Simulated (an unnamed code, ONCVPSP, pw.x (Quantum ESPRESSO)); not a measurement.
# Ta (Z = 73): does the ONCV potential hold in the solid?

tantalum, optimised norm-conserving Vanderbilt (ONCV), made with ONCVPSP 4.0.1.1 (patched build) (PBE, scalar-relativistic). Core [Kr] 4d10 4f14 5s2, reference 5p6 5d3 6s2. Waves: 6s: rc 2.45 bohr, ncon 3, nbas 8, qcut 2.5 1/bohr, 3 projectors, debl 3.4 Ha; 5p: rc 1.75 bohr, ncon 4, nbas 8, qcut 6.3 1/bohr, 2 projectors, debl 2.2 Ha; 5d: rc 2.90 bohr, ncon 4, nbas 8, qcut 4.7 1/bohr, 3 projectors, debl 2.5 Ha. Local part: polynomial inside 1.15 bohr (lpopt 3, dvloc0 0 Ha). Core correction: Teter function, fcfact 4.75, rcfact 1.05.

Crystal test: fcc Ta in pw.x 7.5, no spin, 13³ k-points, Fermi–Dirac smearing 0.01 Ry, cutoffs 50/200 Ry. The reference is all-electron LAPW (unnamed code) with the same functional, mesh and smearing; V0 and B0 come from Birch–Murnaghan fits to the pressures at five volumes. Errors are pseudo minus all-electron; Δ is the rms difference of the E(V) curves that follow from these fits, minima aligned, over ±6 % about the mean V0. Mesh and smearing are coarse, so the numbers serve the comparison and aren't converged zero-temperature values; the lattice is a test structure that the element need not adopt.

| V (Å³/atom) | P all-electron (GPa) | P pseudo (GPa) |
| --- | --- | --- |
| 17.984 | 9.60 | 6.47 |
| 18.458 | 4.06 | 1.33 |
| 18.931 | -0.85 | -3.24 |
| 19.404 | -5.22 | -7.32 |
| 19.878 | -9.10 | -10.95 |

All-electron: a0 = 4.224 Å (V0 = 18.84 Å³/atom), B0 = 188.4 GPa.

Pseudopotential: mean pressure error (GPa): -2.44; a0 (Å): 4.205; a0 error (%): -0.45; B0 error (%): -2.2; Δ (meV/atom): 10.5. The generator flags a localised state at positive energy (s at 20 eV).

Question: At the middle volume, how do free energy and pressure move when the wave cutoff is lowered (ecutrho kept at four times it)?

Answer:

```json
{"cutoff (Ry)": "22", "shift of F (meV/atom)": "+98.0", "shift of P (GPa)": "-2.01"}
{"cutoff (Ry)": "30", "shift of F (meV/atom)": "+56.4", "shift of P (GPa)": "-1.11"}
{"cutoff (Ry)": "40", "shift of F (meV/atom)": "+4.8", "shift of P (GPa)": "-0.19"}
```

The run at the middle volume (84 k-points, 7 iterations) took about 15 s on one core of a shared host (Neoverse-N1, 64 threads, 124 GiB, load 60).
